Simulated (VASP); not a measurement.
## From an unnamed-code input to VASP: SnS (strained rocksalt)

Unnamed-code input

```yaml
crystal:
  lattice:
    - [-0.0399207446, 2.8926801279, 2.8926801279]
    - [2.8926801279, -0.0399207446, 2.8926801279]
    - [2.8926801279, 2.8926801279, -0.0399207446]
  atoms:
    - { symbol: Sn, position: [0.0, 0.0, 0.0] }
    - { symbol: S, position: [0.5, 0.5, 0.5] }
kpoints:
  mp_grid: { grid: [8, 8, 8] }
  band_path:
    path:
      - [0.0, 0.0, 0.0]
      - [0.5, 0.0, 0.5]
      - [0.625, 0.25, 0.625]
      - [0.375, 0.375, 0.75]
      - [0.5, 0.5, 0.5]
      - [0.5, 0.25, 0.75]
      - [0.5, 0.475, 0.525]
      - [-0.06071, -0.038411, 0.479167]
      - [0.468018, 0.496094, -0.470378]
    npoints: 1
hamiltonian:
  xc: r2scan
scf:
  occupations: { method: fermi_dirac, width: 0.02 }
  n_extra_bands: 4
output:
  forces: true
  stress: true
  eigenvalues: true
```

Question: Write VASP inputs for this cell and level of theory.

Answer: 

INCAR

```
ENCUT = 520
IBRION = -1
SIGMA = 0.02
LREAL = .FALSE.
LASPH = .TRUE.
NELM = 120
ALGO = Normal
EDIFF = 1E-7
LWAVE = .FALSE.
PREC = Accurate
NSW = 0
ISMEAR = -1
NBANDS = 17
METAGGA = R2SCAN
LCHARG = .FALSE.
ISIF = 2
```

KPOINTS

```
KPOINTS created by Atomic Simulation Environment
0
Gamma
8 8 8
0 0 0
```

KPOINTS_OPT

```
special points
9
Reciprocal
0.0000000000 0.0000000000 0.0000000000 1
0.5000000000 0.0000000000 0.5000000000 1
0.6250000000 0.2500000000 0.6250000000 1
0.3750000000 0.3750000000 0.7500000000 1
0.5000000000 0.5000000000 0.5000000000 1
0.5000000000 0.2500000000 0.7500000000 1
0.5000000000 0.4750000000 0.5250000000 1
-0.0607100000 -0.0384110000 0.4791670000 1
0.4680180000 0.4960940000 -0.4703780000 1
```

POSCAR

```
Sn S
 1.0000000000000000
    -0.0399207446000000    2.8926801278999998    2.8926801278999998
     2.8926801278999998   -0.0399207446000000    2.8926801278999998
     2.8926801278999998    2.8926801278999998   -0.0399207446000000
 Sn  S
   1   1
Cartesian
  0.0000000000000000  0.0000000000000000  0.0000000000000000
  2.8727197555999999  2.8727197555999999  2.8727197555999999
```

VASP ran with the recommended PBE PAW datasets (20 valence electrons in the cell). Other inputs would serve too.

```json
{"": "gap between bands v and c", "unnamed code": "-0.03 eV (bands overlap: a metal)", "VASP": "-0.03 eV (bands overlap: a metal)"}
{"": "least direct gap", "unnamed code": "0.05 eV", "VASP": "0.05 eV"}
{"": "pressure", "unnamed code": "-0.6 GPa", "VASP": "-0.6 GPa"}
```

Each program uses its own PAW datasets. VASP's cell holds 20 valence electrons and the unnamed code's 20. The unnamed code's stress includes a Pulay correction; VASP's doesn't.

The r2SCAN single point behind this (2 atoms in its input) took 3.3 min of wall time on one MPI rank of Intel Xeon Platinum 8488C. Launch command: `mpirun -np 1 vasp_std`. The host was shared with other jobs.
